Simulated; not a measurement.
**Two states of KTiS2**

```xyz
8
Lattice="1.7934 3.1063 0.0000 5.3802 -3.1063 0.0000 -1.7934 1.0354 8.3432" Properties=species:S:1:pos:R:3 pbc="T T T"
K     1.7934   -1.0354    4.1716
K     0.0000    2.0709    4.1716
S     0.0000    0.0000    6.6078
S     3.5868    0.0000    6.6078
S     3.5868   -2.0709    1.7354
S     1.7934    1.0354    1.7354
Ti    0.0000    0.0000    0.0000
Ti    3.5868    0.0000    0.0000
```

Method: r2SCAN, with U = 3.88 eV and J = 0.41 eV on Ti d (all-electron-ortho-atomic projectors); PAW, plane waves to 500 eV, 5×3×2 Γ-centred mesh, fermi-dirac occupations (width 0.0226 eV), atoms fixed.

State A: Ti7 up, Ti8 up (collinear spin). State B: Ti7 up, Ti8 down (collinear spin).

Problem. Which state is lower, and how do they differ?

Solution. State A is lower by 1.0 meV an atom at zero smearing.

```json
{"state": "A", "free energy (meV/atom)": "0.0", "largest moment in a small sphere (μB)": "0.99", "net moment (μB/cell)": "2.00", "gap on mesh (eV)": "1.06", "pressure (GPa)": "-5.1", "largest force (eV/Å)": "2.01"}
{"state": "B", "free energy (meV/atom)": "1.0", "largest moment in a small sphere (μB)": "0.97", "net moment (μB/cell)": "0.00", "gap on mesh (eV)": "1.23", "pressure (GPa)": "-5.1", "largest force (eV/Å)": "2.01"}
```

Origin: a known structure type with other elements, at an estimated volume, so it need not be a known compound. Caveats: the state breaks the symmetry of the cell; atoms or cell far from equilibrium; an odd or shifted mesh can miss the band edges, so this level's true gap may be smaller.

Of two timed runs behind this (inputs of 8 atoms), the shorter took 7.1 min of wall time and the longer 7.2 min, on one thread (processor not recorded). The program was a development build.
